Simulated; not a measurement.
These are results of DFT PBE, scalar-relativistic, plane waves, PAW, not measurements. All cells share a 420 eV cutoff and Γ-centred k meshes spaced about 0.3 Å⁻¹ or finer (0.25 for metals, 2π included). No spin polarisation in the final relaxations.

Each of these unrelaxed guesses is relaxed in cell and atoms within its symmetry. A guess keeps its type if space group and coordination stay and the shape of the cell changes little (axis ratios within about 15 %, angles within 6°); the volume may change.

1. MgGe3N

```cif
data_structure
_symmetry_space_group_name_H-M 'R3m:H'
_symmetry_Int_Tables_number 160
_cell_length_a 5.6720
_cell_length_b 5.6720
_cell_length_c 8.8670
_cell_angle_alpha 90.000
_cell_angle_beta 90.000
_cell_angle_gamma 120.000
_cell_volume 247.05
loop_
_atom_site_label
_atom_site_type_symbol
_atom_site_symmetry_multiplicity
_atom_site_Wyckoff_symbol
_atom_site_fract_x
_atom_site_fract_y
_atom_site_fract_z
_atom_site_occupancy
Mg1 Mg 3 a 0.33333 0.66667 0.64813 1
Ge1 Ge 9 b 0.61074 0.80537 0.21812 1
N1 N 3 a 0.33333 0.66667 0.15580 1
```

2. Si2WC3

```cif
data_structure
_symmetry_space_group_name_H-M 'Imm2'
_symmetry_Int_Tables_number 44
_cell_length_a 3.2900
_cell_length_b 9.8600
_cell_length_c 4.6500
_cell_angle_alpha 90.000
_cell_angle_beta 90.000
_cell_angle_gamma 90.000
_cell_volume 150.84
loop_
_atom_site_label
_atom_site_type_symbol
_atom_site_symmetry_multiplicity
_atom_site_Wyckoff_symbol
_atom_site_fract_x
_atom_site_fract_y
_atom_site_fract_z
_atom_site_occupancy
Si1 Si 4 d 0.00000 0.33330 0.00000 1
W1 W 2 a 0.00000 0.00000 0.00000 1
C1 C 4 d 0.00000 0.16670 0.75000 1
C2 C 2 b 0.50000 0.00000 0.25000 1
```

3. MgCd2S3

```cif
data_structure
_symmetry_space_group_name_H-M 'I-4m2'
_symmetry_Int_Tables_number 119
_cell_length_a 4.0800
_cell_length_b 4.0800
_cell_length_c 17.3100
_cell_angle_alpha 90.000
_cell_angle_beta 90.000
_cell_angle_gamma 90.000
_cell_volume 288.15
loop_
_atom_site_label
_atom_site_type_symbol
_atom_site_symmetry_multiplicity
_atom_site_Wyckoff_symbol
_atom_site_fract_x
_atom_site_fract_y
_atom_site_fract_z
_atom_site_occupancy
Mg1 Mg 2 a 0.00000 0.00000 0.00000 1
Cd1 Cd 4 e 0.50000 0.50000 0.16670 1
S1 S 4 f 0.00000 0.50000 0.41670 1
S2 S 2 d 0.50000 0.00000 0.25000 1
```

4. Ti2Ge5Ru

```cif
data_structure
_symmetry_space_group_name_H-M 'Amm2'
_symmetry_Int_Tables_number 38
_cell_length_a 4.0000
_cell_length_b 4.0000
_cell_length_c 16.5000
_cell_angle_alpha 90.000
_cell_angle_beta 90.000
_cell_angle_gamma 90.000
_cell_volume 264.00
loop_
_atom_site_label
_atom_site_type_symbol
_atom_site_symmetry_multiplicity
_atom_site_Wyckoff_symbol
_atom_site_fract_x
_atom_site_fract_y
_atom_site_fract_z
_atom_site_occupancy
Ti1 Ti 2 a 0.00000 0.50000 0.39300 1
Ti2 Ti 2 b 0.50000 0.00000 0.10700 1
Ge1 Ge 2 b 0.50000 0.50000 0.24900 1
Ge2 Ge 2 b 0.50000 0.00000 0.31700 1
Ge3 Ge 2 a 0.00000 0.00000 0.25100 1
Ge4 Ge 2 a 0.00000 0.50000 0.04300 1
Ge5 Ge 2 b 0.50000 0.00000 0.45700 1
Ru1 Ru 2 a 0.00000 0.50000 0.18300 1
```

5. SnBr3

```cif
data_structure
_symmetry_space_group_name_H-M 'P6_3/mcm'
_symmetry_Int_Tables_number 193
_cell_length_a 6.9713
_cell_length_b 6.9713
_cell_length_c 6.1950
_cell_angle_alpha 90.000
_cell_angle_beta 90.000
_cell_angle_gamma 120.000
_cell_volume 260.74
loop_
_atom_site_label
_atom_site_type_symbol
_atom_site_symmetry_multiplicity
_atom_site_Wyckoff_symbol
_atom_site_fract_x
_atom_site_fract_y
_atom_site_fract_z
_atom_site_occupancy
Sn1 Sn 2 b 0.00000 0.00000 0.00000 1
Br1 Br 6 g 0.69534 0.00000 0.75000 1
```

Task: Which guesses survive the relaxation?

Result: Guesses 2, 3 and 5 keep their type.

```
guess  kept  start group  end group  V start (Å³/atom)  V end  b/a and c/a, end over start  nearest neighbours start    nearest neighbours end
    1    no          R3m        R3m               16.5   17.9                   1.00, 0.59           Ge 1, Mg 9, N 3           Ge 1, Mg 1, N 4
    2   yes         Imm2       Imm2               12.6   11.4                   1.05, 1.08            C 4, Si 4, W 4            C 4, Si 4, W 4
    3   yes        I-4m2      I-4m2               24.0   25.0                   1.00, 0.99           Cd 4, Mg 4, S 4           Cd 4, Mg 4, S 4
    4    no         Amm2       Amm2               16.5   16.5                   0.61, 0.96     Ge 3/4/5, Ru 5, Ti 15  Ge 3/4/5, Ru 5, Ti 10/14
    5   yes     P6_3/mcm   P6_3/mcm               32.6   41.2                   1.00, 1.06                Br 2, Sn 6                Br 2, Sn 6
```

Neighbours count within 15 % of an atom's shortest distance; end groups are read at 0.02 Å (0.05 Å in metals).

Weakly bound directions are ill-defined at this level, which has no dispersion term (SnBr3 P6_3/mcm). Spin–orbit coupling, which can matter for W, is left out. With atoms moved at random, MgCd2S3 I-4m2 came back. Without a clear test, and held by symmetry: MgGe3N R3m, Si2WC3 Imm2, Ti2Ge5Ru Amm2 and SnBr3 P6_3/mcm.

In counts of neighbours, a slash parts the counts of unlike sites.

Timing: 10 of the runs behind this (inputs of 5 to 8 atoms; 1 unconverged or failed) lasted 28 s to 20 min of wall time each (median 1.7 min), on one thread of various AMD EPYC and Intel Xeon processors. Launch command: `dft run input.yaml --threads 1 --pin off --max-ram 2560MiB --backend cpu --events-out ev --progress --plain --runs-dir out`. The hosts were shared, and the program was a development build.
